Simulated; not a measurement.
## rocksalt-structured LaSb

Computed with an electronic-structure code (plane waves, PAW, 420 eV cutoff): PBE, scalar-relativistic, no spin polarisation, Γ-centred 10×10×10 mesh, 0.05 eV Gaussian smearing. The datasets are the program's generated set soft_2.

```yaml
crystal:
  lattice:
    - [0.00000, 3.27451, 3.27451]
    - [3.27451, 0.00000, 3.27451]
    - [3.27451, 3.27451, 0.00000]
  atoms:
    - { symbol: La, position: [0.50000, 0.50000, 0.50000] }
    - { symbol: Sb, position: [0.00000, 0.00000, 0.00000] }
```

The start was a prototype's sites filled with these elements; the Crystallography Open Database holds the compound in this structure.

The cell is relaxed to zero pressure at this level.

The cell has space group Fm-3m (read at 0.01 Å). In it the stress is 0.00, 0.00, 0.00, 0.00, 0.00, 0.00 GPa and the largest force component 0.000 eV/Å. Each change below starts from this cell, without further relaxation. Stress is in GPa, positive in compression, in the order xx, yy, zz, yz, xz, xy; energies are counted from the cell above and are free energies with the smearing's entropy, which match forces and stress in a metal.

**Question.** One atom was moved along a Cartesian axis, and these forces appeared. Which atom, and about how far?
| atom | Fx (eV/Å) | Fy | Fz |
| --- | --- | --- | --- |
| La1 | 0.000 | 0.264 | 0.000 |
| Sb2 | 0.000 | -0.264 | 0.000 |

**Answer.** Atom 2 (Sb) is moved by 0.08 Å along y; the energy changes by 10.7 meV per cell. Moving the other atom the opposite way is the same thing.

**Question.** What happens when atom 2 (Sb) is moved by 0.05 Å along z?

**Answer.** The energy changes by 4.2 meV per cell, and the force on it along the shift is -0.169 eV/Å (−F/u = 3.37 eV/Å²). Stress: -0.01, -0.01, 0.13, 0.00, 0.00, 0.00.
```tsv
atom	Fx (eV/Å)	Fy	Fz
La1	0.000	0.000	0.169
Sb2	0.000	0.000	-0.169
```
In a harmonic crystal the energy would rise by −½F·u = ½ × 3.37 × 0.05² eV = 4.2 meV, which matches.

**Question.** A single strain component, atoms carried along, gave the stress -0.45, -3.11, -0.45, 0.00, 0.00, 0.00. Which component, and about how large?

**Answer.** An engineering strain of 3 % in yy; the energy changes by 21.8 meV per cell.

**Question.** A single strain component, atoms carried along, gave the stress -0.16, -0.16, -1.18, 0.00, 0.00, 0.00. Which component, and about how large?

**Answer.** An engineering strain of 1 % in zz; the energy changes by 2.6 meV per cell.

**Question.** All atoms and the cell are disturbed at random:
```xyz
2
Lattice="-0.0318 3.2322 3.3228 3.2654 0.0043 3.2867 3.2721 3.2028 -0.0024" Properties=species:S:1:pos:R:3 pbc="T T T"
La    3.2925    3.2295    3.2990
Sb   -0.0397   -0.0098    0.0045
```
Give the energy change, the stress and the forces.

**Answer.** 23.0 meV per cell; stress 0.07, 2.30, -0.93, -0.19, 0.23, 0.10 GPa.
```tsv
atom	Fx (eV/Å)	Fy	Fz
La1	-0.246	-0.080	0.028
Sb2	0.246	0.080	-0.028
```

**Question.** All atoms and the cell are disturbed at random:
```
CELL_PARAMETERS angstrom
-0.00280 3.24752 3.28134
3.25064 0.01115 3.26738
3.25326 3.23619 0.00853
ATOMIC_POSITIONS crystal
La 0.47767 0.51121 0.48905
Sb 0.02233 0.98879 0.01095
```
Give the energy change, the stress and the forces.

**Answer.** 112.1 meV per cell; stress 0.76, 4.42, 0.51, -0.45, 0.03, 0.01 GPa.
| atom | Fx (eV/Å) | Fy | Fz |
| --- | --- | --- | --- |
| La1 | -0.006 | 0.975 | 0.235 |
| Sb2 | 0.006 | -0.975 | -0.235 |

These numbers lack spin–orbit coupling.

LaSb resists stretching along a cube axis far more than it couples to the transverse directions: a 1 % strain gives -1.18 GPa along the axis but only -0.16 GPa across it. In rocksalt the La–Sb contacts lie along the cube axes, so such a strain lengthens one set directly and leaves the others unchanged to first order. At 3 % the axial stress, -3.11 GPa, falls short of proportional growth, as expected when short-range repulsion fades faster than the attraction. The same asymmetry probably explains the push towards expansion along z when Sb is shifted that way, since the shortened contact gains more repulsion than the lengthened one loses.

The restoring force on the shifted sublattice shows no tendency to off-centring at the zone centre. Because LaSb is a semimetal, its carriers screen the long-range dipole field, so this force constant should describe a threefold degenerate optical mode without the longitudinal–transverse splitting of an ionic insulator. Stability against zone-boundary phonons remains untested.

Timing: 7 timed runs behind this (PBE single point; inputs of 2 atoms) took 6.7 to 56 s of wall time each (median 17 s), on 2 threads of Arm Neoverse N1. Launch command: `dft run input.yaml --threads 2 --pin off --max-ram 3072MiB --backend cpu --events-out ev --progress --plain --runs-dir out`. The hosts were shared with other jobs. The program was a development build.
